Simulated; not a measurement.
Steps from a short run of molecular dynamics on a 2×2×1 supercell (16 atoms) of ZnSnN2 (ordering on wurtzite), relaxed with r2SCAN; forces from r2SCAN in a plane-wave code, 3×3×2 mesh, Fermi-Dirac smearing of 0.146 eV, a Langevin thermostat at fixed volume, set at 1700 K. Classical nuclei, no spin polarisation; a few dozen steps show the first response, not equilibrium. The structure comes from a prototype and may be hypothetical.

Cell vectors in Å:
```
 6.7769  0.0000  0.0000
-3.3885  5.8690  0.0000
 0.0000  0.0000  5.4646
```

**Question.** At 6 fs the positions in Å are
```
Zn  -0.024   1.978  -0.144
Sn   1.661   1.003   2.836
N   -0.021   1.967   2.025
N    1.722   1.032   4.822
Zn  -1.705   4.925  -0.105
Sn  -0.001   3.931   2.818
N   -1.680   4.876   1.971
N    0.029   3.892   4.826
Zn   3.422   1.948  -0.060
Sn   5.065   0.934   2.801
N    3.429   2.045   2.072
N    5.139   1.033   4.771
Zn   1.725   4.842  -0.068
Sn   3.411   3.884   2.810
N    1.629   4.970   2.052
N    3.399   3.865   4.810
```
What are the forces, and how far does the free energy (smearing included) lie above that of step 0, with the atoms on their sites?

**Answer.** 32.5 meV an atom; forces in eV/Å:
```
Zn   0.374  -0.077   0.661
Sn   0.491  -0.161  -1.086
N    0.154  -0.043  -0.194
N   -0.084  -0.443   0.539
Zn   0.151  -0.170   0.045
Sn  -0.348  -0.397  -0.245
N   -0.296   0.631   0.548
N   -0.200   0.692   0.130
Zn   0.163  -0.082   0.045
Sn   0.303   1.941  -0.085
N   -0.758  -2.002  -0.923
N   -0.604  -0.862   1.056
Zn  -0.078   0.482  -0.075
Sn  -0.307   1.834   0.035
N    0.928  -1.965  -0.872
N    0.110   0.623   0.421
```

**Question.** At 18 fs the positions in Å are
```
Zn  -0.051   2.041  -0.248
Sn   1.576   1.048   2.885
N   -0.037   2.005   2.043
N    1.776   1.116   4.860
Zn  -1.747   4.964  -0.149
Sn   0.007   3.949   2.823
N   -1.717   4.907   1.914
N    0.059   3.929   4.867
Zn   3.484   1.936  -0.006
Sn   5.028   0.878   2.793
N    3.471   2.014   2.105
N    5.176   1.055   4.809
Zn   1.768   4.777  -0.024
Sn   3.441   3.851   2.808
N    1.526   4.968   2.071
N    3.410   3.818   4.867
```
What are the forces, and how far does the free energy (smearing included) lie above that of step 0, with the atoms on their sites?

**Answer.** 97.6 meV an atom; forces in eV/Å:
```
Zn   0.860  -0.220   1.464
Sn   1.483  -0.749  -1.477
N   -0.340  -0.351  -0.302
N   -0.608  -0.904   0.309
Zn   0.464  -0.047   0.357
Sn  -2.058  -0.671   0.394
N   -0.138   0.545   1.442
N   -0.549   1.027  -0.625
Zn   0.149  -0.273   0.022
Sn   1.133   3.241   1.340
N   -1.624  -1.693  -1.090
N   -0.919  -1.548  -0.021
Zn  -0.257   0.856  -0.168
Sn  -0.416   2.112   0.703
N    2.525  -2.443  -1.680
N    0.293   1.118  -0.668
```

**Question.** At 24 fs the positions in Å are
```
Zn  -0.055   2.083  -0.277
Sn   1.527   1.061   2.903
N   -0.038   2.016   2.021
N    1.779   1.131   4.900
Zn  -1.765   4.965  -0.191
Sn   0.010   3.950   2.825
N   -1.745   4.938   1.942
N    0.051   3.984   4.881
Zn   3.507   1.929   0.024
Sn   5.017   0.872   2.795
N    3.432   1.915   2.075
N    5.175   1.021   4.841
Zn   1.787   4.757   0.010
Sn   3.451   3.844   2.810
N    1.523   4.893   2.022
N    3.449   3.849   4.874
```
What are the forces, and how far does the free energy (smearing included) lie above that of step 0, with the atoms on their sites?

**Answer.** 88.3 meV an atom; forces in eV/Å:
```
Zn   0.663  -0.403   1.596
Sn   2.060  -1.039  -1.031
N   -0.870  -0.298  -0.180
N   -0.755  -0.753  -0.324
Zn   0.794   0.362   0.888
Sn  -2.584  -0.586   0.577
N    0.036   0.198   1.128
N   -0.490   0.631  -0.885
Zn  -0.069  -0.117  -0.297
Sn   1.149   1.664   1.089
N   -1.478   0.187  -0.219
N   -0.529  -1.228  -0.532
Zn  -0.248   0.851  -0.529
Sn  -0.610   0.700   0.178
N    3.069  -0.544  -0.689
N   -0.139   0.376  -0.770
```

**Question.** At 30 fs the positions in Å are
```
Zn  -0.061   2.120  -0.293
Sn   1.478   1.066   2.924
N   -0.056   2.021   1.988
N    1.766   1.144   4.964
Zn  -1.772   4.956  -0.235
Sn   0.001   3.955   2.834
N   -1.774   4.952   1.979
N    0.025   4.065   4.881
Zn   3.516   1.922   0.045
Sn   5.011   0.876   2.796
N    3.345   1.811   2.032
N    5.165   0.929   4.869
Zn   1.802   4.750   0.044
Sn   3.457   3.834   2.818
N    1.601   4.819   1.948
N    3.464   3.893   4.847
```
What are the forces, and how far does the free energy (smearing included) lie above that of step 0, with the atoms on their sites?

**Answer.** 89.5 meV an atom; forces in eV/Å:
```
Zn   0.271  -0.548   1.662
Sn   2.330  -1.171  -0.554
N   -1.131  -0.091   0.114
N   -0.958  -0.612  -1.221
Zn   0.930   0.868   1.385
Sn  -1.683   0.106  -0.246
N    0.366  -0.027   0.760
N   -0.267  -0.215  -0.878
Zn  -0.111   0.005  -0.706
Sn   0.686   0.521   0.625
N   -0.531   1.153   0.756
N   -0.069  -0.154  -0.868
Zn  -0.213   0.743  -1.369
Sn  -1.001  -0.166  -0.575
N    1.808   0.127   1.474
N   -0.427  -0.541  -0.361
```

**Question.** At 48 fs the positions in Å are
```
Zn  -0.055   2.193  -0.265
Sn   1.353   1.045   2.975
N   -0.153   1.953   1.905
N    1.656   1.164   4.924
Zn  -1.759   4.912  -0.281
Sn  -0.014   3.970   2.866
N   -1.780   4.958   2.114
N   -0.018   4.211   4.821
Zn   3.513   1.854   0.119
Sn   5.039   0.893   2.814
N    3.107   1.742   2.067
N    5.076   0.750   4.901
Zn   1.816   4.800   0.107
Sn   3.475   3.761   2.816
N    1.956   4.691   2.024
N    3.455   3.854   4.711
```
What are the forces, and how far does the free energy (smearing included) lie above that of step 0, with the atoms on their sites?

**Answer.** 185.8 meV an atom; forces in eV/Å:
```
Zn  -0.291  -0.714   1.580
Sn   2.319  -1.290  -1.520
N   -0.676   1.215   0.723
N   -0.351  -0.492   0.302
Zn  -0.499   1.155   1.669
Sn   0.144   0.360  -2.412
N    1.037  -0.377  -0.465
N    0.704  -1.521   0.770
Zn  -0.732   0.194  -1.211
Sn  -1.360  -0.756   0.333
N    2.395   0.756   0.475
N    0.567   2.174  -1.145
Zn   0.202  -0.468  -1.332
Sn   0.642  -1.697  -1.549
N   -3.874   1.985   0.371
N   -0.226  -0.525   3.411
```

**Question.** At 54 fs the positions in Å are
```
Zn  -0.046   2.181  -0.216
Sn   1.336   1.030   2.987
N   -0.208   1.971   1.937
N    1.597   1.126   4.940
Zn  -1.744   4.900  -0.268
Sn  -0.025   3.989   2.871
N   -1.729   4.944   2.146
N    0.001   4.185   4.835
Zn   3.511   1.819   0.127
Sn   5.069   0.877   2.826
N    3.085   1.761   2.078
N    5.060   0.800   4.883
Zn   1.827   4.821   0.131
Sn   3.477   3.724   2.813
N    1.936   4.743   2.111
N    3.434   3.835   4.798
```
What are the forces, and how far does the free energy (smearing included) lie above that of step 0, with the atoms on their sites?

**Answer.** 150.7 meV an atom; forces in eV/Å:
```
Zn  -0.535  -0.472   1.343
Sn   2.296  -0.980  -1.638
N    0.257   1.202   0.545
N    0.171  -0.506   0.357
Zn  -0.571   0.910   1.568
Sn   0.580  -0.002  -1.752
N   -0.056  -0.280  -0.527
N    0.584  -1.342   0.825
Zn  -0.972   0.409  -1.120
Sn  -2.151  -0.412   0.576
N    2.248   0.392   0.448
N    0.704   1.421  -0.571
Zn   0.090  -0.262  -1.158
Sn   0.514  -0.871   0.265
N   -3.152   1.310  -0.356
N   -0.008  -0.519   1.194
```

The r2SCAN dynamics run behind this (16 atoms in its input) was stopped at its time limit after 7.6 min of wall time on 4 threads of Arm Neoverse N1, with a peak memory of 1.5 GiB. The command was `dft run input.yaml --threads 4 --pin off --max-ram 3686MiB --backend cpu --events-out ev --progress --plain --runs-dir out`. The host was shared, so the time is rough. The program was a development build.
